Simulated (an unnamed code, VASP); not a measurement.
TiAl (an interface model): VASP beside the unnamed code

```xyz
8
Lattice="2.8622 0.0000 0.0000 -1.4311 2.4787 0.0000 0.0000 0.0000 28.2961" Properties=species:S:1:pos:R:3 pbc="T T T"
Ti    0.0000    1.6525    6.0000
Ti    1.4311    0.8262    8.1040
Ti    0.0000    1.6525   10.4281
Ti    1.4311    0.8262   12.6050
Al    1.4311    0.8262   15.3352
Al    0.0000    1.6525   17.6759
Al   -1.4311    2.4787   20.0265
Al    1.4311    0.8262   22.3968
```

The cell was built by a generator and needn't be a form met in nature.

Alike in both runs: functional LDA; k mesh 10 × 10 × 1; occupations methfessel-paxton of order 1, width 0.1 eV; no spin polarisation.

The unnamed code relaxed the structure, and its values are those at the end. VASP's run is a single point on that final structure, the one shown.

|  | VASP | unnamed code |
| --- | --- | --- |
| version | VASP 6.6.1 | unnamed code |
| potentials or method | VASP PAW LDA potentials, release 64 (Ti_sv, Al) | scalar-relativistic, plane waves, PAW |
| plane-wave cutoff (eV) | 520 | 420 |
| valence electrons in the cell | 60 | 60 |

|  | VASP | unnamed code | unnamed code less VASP |
| --- | --- | --- | --- |
| gap on the k mesh at the Fermi level (eV) | none | none | - |
| rms of the force components (eV/Å) | 0.010 | 0.011 | +0.0011 |

A gap of «none» marks a metal or a gap that the smearing closes. The unnamed code warned: «pseudo_functional_mismatch».

Cost of the runs:

|  | VASP | unnamed code |
| --- | --- | --- |
| wall time | not given | 7.7 s |
| run on | 1 core | 2 threads |
| processor | AMD EPYC 9R45 (Zen 5) | AMD EPYC 9R45 (Zen 5) |
| launch command | `mpirun -np 1 vasp_std > vasp.out` | `dft run input.yaml --threads 2 --pin off --max-ram 5120MiB --backend cpu --events-out ev --progress --plain --runs-dir out` |

Each time is that of a single run on a shared host, so it is rough. The unnamed code's time covers its whole relaxation, of 3 steps. The unnamed code was a development build.
